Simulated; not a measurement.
SrCl₂ (Fm-3m) at 3 levels of theory

One geometry, relaxed with PBE; plane waves with PAW potentials, scalar-relativistic. No spin polarisation. Gaps are the least over mesh and band path; pressure is positive in compression, and isn't given for hybrids.

```cif
data_structure
_symmetry_space_group_name_H-M 'Fm-3m'
_symmetry_Int_Tables_number 225
_cell_length_a 7.0393
_cell_length_b 7.0393
_cell_length_c 7.0393
_cell_angle_alpha 90.000
_cell_angle_beta 90.000
_cell_angle_gamma 90.000
_cell_volume 348.81
loop_
_atom_site_label
_atom_site_type_symbol
_atom_site_symmetry_multiplicity
_atom_site_Wyckoff_symbol
_atom_site_fract_x
_atom_site_fract_y
_atom_site_fract_z
_atom_site_occupancy
Sr1 Sr 4 b 0.50000 0.00000 0.00000 1
Cl1 Cl 8 c 0.25000 0.75000 0.75000 1
```

```tsv
level	cutoff (eV)	k mesh	gap (eV)	pressure (GPa)
PBE	420	6×6×6	5.24	0.0
r2SCAN	500	6×6×6	5.87	-0.7
HSE06	420	4×4×4	6.52	-
```

The cell was reached from a generator's guess, though it ends in a space group that the part of the Crystallography Open Database at hand lists for this formula.

Time and hardware: 5 of the runs behind this (inputs of 3 atoms) took 3.8 s to 2.7 min of wall time each (median 24 s), on one thread of Arm Neoverse V1. The hosts were shared with other jobs. The program was a development build.
